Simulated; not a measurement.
**Polymorphs of Nb3C5**

The calculation used DFT PBE, scalar-relativistic, plane waves, PAW. Settings: cutoff 420 eV, Γ-centred meshes spaced at most about 0.3 Å⁻¹, and about 0.25 Å⁻¹ or finer for metals (2π included), Gaussian smearing. No spin polarisation.

Energies over the elements count from the elements' standard structures at the same level, with no fitted energy shifts.

All energies are static (0 K, no zero-point motion). Only the structures computed here compete, so a lower one can exist. The reference form of C is held partly by dispersion forces, which this level lacks.

Invented guesses were relaxed alike, and ends that match in structure were merged. ΔE counts from the first row. Coordination counts C atoms around Nb (those within 1.25 times the shortest such distance or 1.15 times the sum of covalent radii, 1.27 where that leaves under three; a plus sign parts nearer from farther groups; a slash parts the counts of unlike sites). The ends were matched against large subsets of the Crystallography Open Database and the Materials Project, so a missing match doesn't prove that a structure is unreported.

| # | reached from | type and space group | atoms | Å³/atom | coordination | ΔE (meV/atom) | gap on mesh (eV) | in databases |
| --- | --- | --- | --- | --- | --- | --- | --- | --- |
| 1 | Ti3Pd5 type (P4/mmm) | P4/mmm (No. 123) | 8 | 11.4 | Nb 1+4/8 | 0 | 0.00 | no match |
| 2 | a cell proposed by chemical analogy | I4/mmm (No. 139) | 8 | 10.4 | Nb 6/6+4 | 69 | 0.00 | no match |
| 3 | a cell proposed by chemical analogy | Cmcm (No. 63) | 16 | 13.9 | Nb 4+1/6 | 256 | 0.00 | no match |

The lowest: Space group P4/mmm (No. 123), tetragonal, a = 3.071 Å, c = 9.674 Å. Nb on a site of symmetry 4mm is surrounded by 1 C at 2.00 Å and 4 C at 2.31 Å; around Nb on a site of symmetry 4/mmm lie 8 C at 2.28 Å; C on a site of symmetry 4mm has 1 C at 1.34 Å and 4 Nb at 2.31 Å; C on a second site of symmetry 4mm has 1 C at 1.42 Å, 1 Nb at 2.00 Å and 4 Nb at 2.28 Å; C on a site of symmetry 4/mmm is surrounded by 2 C at 1.34 Å. Its energy over the elements is +0.17 eV/atom. The separate elements lie lower, so it is unstable against them. An observed structure of this formula, if there is one, may be missing.

```yaml
crystal:
  lattice:
    - [3.07070, 0.00000, 0.00000]
    - [0.00000, 3.07070, 0.00000]
    - [0.00000, 0.00000, 9.67402]
  atoms:
    - { symbol: Nb, position: [0.50000, 0.50000, 0.22038] }
    - { symbol: Nb, position: [0.50000, 0.50000, 0.77962] }
    - { symbol: Nb, position: [0.00000, 0.00000, 0.50000] }
    - { symbol: C, position: [0.00000, 0.00000, 0.13898] }
    - { symbol: C, position: [0.50000, 0.50000, 0.57330] }
    - { symbol: C, position: [0.50000, 0.50000, 0.42670] }
    - { symbol: C, position: [0.00000, 0.00000, 0.86102] }
    - { symbol: C, position: [0.00000, 0.00000, 0.00000] }
```

The second: Space group I4/mmm (No. 139), tetragonal, a = 3.235 Å, c = 15.976 Å. Around Nb on a site of symmetry 4/mmm lie 6 C at 2.20–2.29 Å; Nb on a site of symmetry 4mm has 6 C at 2.16–2.29 Å and 4 C at 2.63 Å; around C on a site of symmetry 4mm lie 1 C at 1.37 Å and 5 Nb at 2.20–2.29 Å; around C on a second site of symmetry 4mm lie 1 C at 1.37 Å, 1 Nb at 2.16 Å, 4 C at 2.44 Å and 4 Nb at 2.63 Å; 1 more site not described. Counting C atoms around Nb, the first has Nb 1+4/8 and the second has Nb 6/6+4. The first holds C–C units of three or more atoms (shortest 1.34 Å); the second holds C–C pairs (shortest 1.37 Å). Cells relaxed within their symmetry can be saddle points.

```
Nb C
1.0
    -1.61751    1.61751    7.98822
     1.61751   -1.61751    7.98822
     1.61751    1.61751   -7.98822
Nb C
3 5
Direct
  0.00000 0.00000 0.00000
  0.64184 0.64184 0.00000
  0.35816 0.35816 0.00000
  0.13745 0.13745 0.00000
  0.22303 0.22303 0.00000
  0.86255 0.86255 0.00000
  0.77697 0.77697 0.00000
  0.50000 0.50000 0.00000
```

Some types were kept out of the candidates beforehand, so the set may lack a known form.
